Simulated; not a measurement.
The calculation used DFT PBE, scalar-relativistic, plane waves, PAW. All cells share a 420 eV cutoff and Γ-centred k meshes spaced about 0.3 Å⁻¹ or finer (0.25 for metals, 2π included). No spin polarisation.

Temperature and zero-point effects are left out.

Compare these two cells of Na2In2Sn3, each relaxed at this level.

A.

Space group P-4m2 (No. 115). a = 4.548 Å, b = 4.548 Å, c = 9.981 Å, α = 90.00°, β = 90.00°, γ = 90.00°
```csv
atom,site,symmetry,x,y,z
Na,1d,-4m2,0.0000,0.0000,0.5000
Na,1a,-4m2,0.0000,0.0000,0.0000
In,2g,2mm.,0.0000,0.5000,0.2538
Sn,2g,2mm.,0.0000,0.5000,0.7591
Sn,1b,-4m2,0.5000,0.5000,0.0000
```

B.

Space group P6/mmm (No. 191). a = 6.142 Å, b = 6.142 Å, c = 6.197 Å, α = 90.00°, β = 90.00°, γ = 120.00°
```json
{"atom": "Na", "site": "2e", "symmetry": "6mm", "x": "0.0000", "y": "0.0000", "z": "0.2460"}
{"atom": "In", "site": "2c", "symmetry": "-6m2", "x": "0.3333", "y": "0.6667", "z": "0.0000"}
{"atom": "Sn", "site": "3g", "symmetry": "mmm", "x": "0.5000", "y": "0.0000", "z": "0.5000"}
```

Question: Which is lower in energy, and by how much?

Answer: A is lower, by 13 meV/atom. A has space group P-4m2 (No. 115), 29.5 Å³/atom and no gap on its mesh; B has space group P6/mmm (No. 191), 28.9 Å³/atom and no gap. Counting all near atoms (those within 1.25 times the shortest distance at each site; a plus sign parts nearer from farther groups; a slash parts the counts of unlike sites), A has Na 8/12, In 10, Sn 10/12 and B has Na 8, In 15, Sn 4+8. Both come from trial cells of a structure search.

The k mesh leaves some 4 meV/atom of noise in the energy of each metallic cell. With atoms moved at random, A came back. B had no clear such test and can be a saddle point.

Wall-clock times, where recorded: PBE cell relaxation (2 runs, 7 atoms), 3.4 to 4.5 min each on one thread; PBE phonon run, 24 min on 3 threads. They ran on Arm Neoverse V1. Launch command of the longest: `dft run input.yaml --threads 3 --pin off --max-ram 7680MiB --backend cpu --events-out ev --progress --plain --runs-dir out`. This isn't a like-for-like benchmark. The hosts were shared, and the program was a development build.
